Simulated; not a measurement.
Input

```yaml
crystal:
  lattice:
    - [2.5709734894, 0.0, 0.0]
    - [-1.2854867447, 2.2265283543, 0.0]
    - [0.0, 0.0, 4.7361908877]
  atoms:
    - { symbol: Zn, position: [0.3333333333, 0.6666666667, 0.25] }
    - { symbol: Zn, position: [0.6666666667, 0.3333333333, 0.75] }
hamiltonian:
  xc: lda
  pseudopotentials:
    kind: paw_fr
    paw:
      Zn: "pseudopotentials/Zn.paw"
basis:
  ecutwfc: 420
  fft_grid_basis: typed
kpoints:
  mp_grid: { grid: [14, 14, 7], shift: [0, 0, 0] }
magnetization:
  noncollinear: true
  spin_orbit: true
scf:
  occupations: { method: fermi_dirac, width: 0.1 }
```

Terminal output

```
Warning: the record states the generating functional pbe (its physics header spells it `PBE`), which answers neither for hamiltonian.xc's functional nor for the lda family's — results may be inconsistent (PPs are generated against a specific XC)
Engine: dft, aarch64-unknown-linux-gnu
Pseudopotentials: kind: paw_fr
Pseudopotential: Zn, paw_fr, valence charge 12, recommended cutoff 420 eV (normal) 
Functional definition: SPW92
  exchange = slater_x
  correlation = pw_c
non-collinear run that drives no moment, with spin-orbit: no starting moment large enough to seed its density (crystal.atoms[].spin), no starting occupations that ask for one, no magnetisation constraint and no magnetic field, so the semilocal B_xc is pinned to zero
Crystal: 2 atoms, lattice volume = 27.112 Å³
Basis set: ecut = 420 eV, 525 PW (Γ)
Bands: 32, of which v1, the nominal top of the filled ones, is band 24 counted from 1 (23 counted from 0)
Symmetry: 24 space group operations + 24 with time reversal
Magnetic group: BNS 194.264 (UNI 1494), of the structure as read, at distance tolerance 3.0e-5 Å
k-points: 96 of 1372
Projection manifold: j_resolved (fully-relativistic pseudo-atomic orbitals)
Non-local potential: Zn, projectors of the file, l = 0: 2, l = 1: 4, l = 2: 6, l = 3: 2
PAW form: soft (Blöchl's): semilocal exchange-correlation on the pseudo side does not see the compensation charge
PAW frozen core: Zn, regenerated for the run's functional, and the local potential with it (the file was generated under x = pbe(κ = 0.804, μ = 0.2195149727645171), c = pbe(β = 0.06672455060314922))
PAW one-centre angular grid: Zn, 590 points (default); XC on 64 Gauss nodes
Initial density: superposition of atomic densities (chi_scale 0.1, normalization cell)
Initial wavefunctions: pseudopotential atomic-orbital guess
Functional: x = slater, c = lda
SCF iter   1: F=—  HF=-6492.983797 eV  |F-HF|=—  |Δ(HF+E_count)|=         —  Δρ=6.90e-2  dr2=9.89e-1  dr2_m=0.00e0 (ungated)  ethr=3.10e-3  |M|=0.00e0 ∫|m|=0.00e0 μB  |m|>n=0.0e0 m-floor=0.0e0 τ_xc=0.0e0  β_m=0.30  ⟨swp⟩=8.4  Hψ=9268  notcnv=0  defer=26
SCF iter   2: F=—  HF=-6492.751846 eV  |F-HF|=—  |Δ(HF+E_count)|=   2.32e-1  Δρ=3.30e-2  dr2=2.74e-1  dr2_m=0.00e0 (ungated)  ethr=3.10e-3  |M|=0.00e0 ∫|m|=0.00e0 μB  |m|>n=0.0e0 m-floor=0.0e0 τ_xc=0.0e0  β_m=0.40  ⟨swp⟩=3.0  Hψ=3209  notcnv=0  defer=202
SCF iter   3: F=—  HF=-6492.656950 eV  |F-HF|=—  |Δ(HF+E_count)|=   9.49e-2  Δρ=1.26e-2  dr2=3.69e-2  dr2_m=0.00e0 (ungated)  ethr=1.14e-3  |M|=0.00e0 ∫|m|=0.00e0 μB  |m|>n=0.0e0 m-floor=0.0e0 τ_xc=0.0e0  β_m=0.56  ⟨swp⟩=2.6  Hψ=2175  notcnv=0  defer=202
SCF iter   4: F=—  HF=-6492.637978 eV  |F-HF|=—  |Δ(HF+E_count)|=   1.90e-2  Δρ=3.76e-3  dr2=1.11e-3  dr2_m=0.00e0 (ungated)  ethr=1.54e-4  |M|=0.00e0 ∫|m|=0.00e0 μB  |m|>n=0.0e0 m-floor=0.0e0 τ_xc=0.0e0  β_m=0.78  ⟨swp⟩=2.0  Hψ=2876  notcnv=0  defer=202
SCF iter   5: F=—  HF=-6492.639329 eV  |F-HF|=—  |Δ(HF+E_count)|=   1.35e-3  Δρ=2.21e-4  dr2=3.77e-6  dr2_m=0.00e0 (ungated)  ethr=4.62e-6  |M|=0.00e0 ∫|m|=0.00e0 μB  |m|>n=0.0e0 m-floor=0.0e0 τ_xc=0.0e0  β_m=0.82  ⟨swp⟩=2.0  Hψ=2420  notcnv=0  defer=202
SCF iter   6: F=—  HF=-6492.639328 eV  |F-HF|=—  |Δ(HF+E_count)|=   9.27e-7  Δρ=3.05e-5  dr2=1.69e-7  dr2_m=0.00e0 (ungated)  ethr=1.57e-8  |M|=0.00e0 ∫|m|=0.00e0 μB  |m|>n=0.0e0 m-floor=0.0e0 τ_xc=0.0e0  β_m=0.87  ⟨swp⟩=2.1  Hψ=2657  notcnv=0  defer=202
SCF iter   7: F=-6492.639328 eV  HF=-6492.639328 eV  |F-HF|=7.85e-10  |Δ(HF+E_count)|=   2.01e-8  Δρ=2.70e-6  dr2=1.40e-9  dr2_m=0.00e0 (ungated)  ethr=4.17e-10  |M|=0.00e0 ∫|m|=0.00e0 μB  |m|>n=0.0e0 m-floor=0.0e0 τ_xc=0.0e0  ⟨swp⟩=2.5  Hψ=3410  notcnv=0
SCF 1 converged in 7 iterations: F = -6492.639328 eV  dr2 = 1.40e-9
SCF converged after 7 iterations
Magnetization: |M| = 0.0000 μB,  M = (+0.0000, +0.0000, +0.0000) μB
Absolute magnetization: 0.0000 μB (∫|m|)
  site 0: m = (+0.0000, +0.0000, +0.0000) μB, |m| = 0.0000 μB  (R = 1.06 Å)
  site 1: m = (+0.0000, +0.0000, +0.0000) μB, |m| = 0.0000 μB  (R = 1.06 Å)
Free energy (F): -6492.639328 eV
Harris-Foulkes:  -6492.639328 eV  (|F-HF|=7.85e-10)
Internal energy: -6492.625451 eV  (E = F + TS)
E sigma→0 (E₀):  -6492.632389 eV
Entropy (-TS):   -0.013877 eV (-6.939 meV/atom)
Fermi energy:    12.427023 eV
--- Per-component energies (eV) ---
  E_band       = 122.737787
  E_kinetic    = 265.394103
  E_local      = -2928.918077  (includes V_loc(G=0)·N_el)
  E_nonlocal   = 1225.449776
  E_hartree    = 1227.380850
  E_xc         = -273.949784
  E_vxc        = -110.616581  (∫ρ·V_xc dr)
  E_paw        = -3505.176543  (= ΣΔE_a)
  E_vpaw       = -783.334932  (= ΣTr[D̂ρ^β])
  E_aug_tail   = -0.000755  (compensation charges beyond the density's cutoff)
  E_ewald      = -2505.929118
  E_core_change = 3.124097  (= ΣΔE_core)
  E_smearing   = -0.013877  (= −TS)
  E_closure    = -0.000000  (closes the sum)
  Σ components = -6492.639328   (vs F -6492.639328, Δ=0.00e0)
```

A run of the calculation behind this (2 atoms in its input) needed 2.7 s of wall time on 4 threads (processor not recorded). The program was a development build.
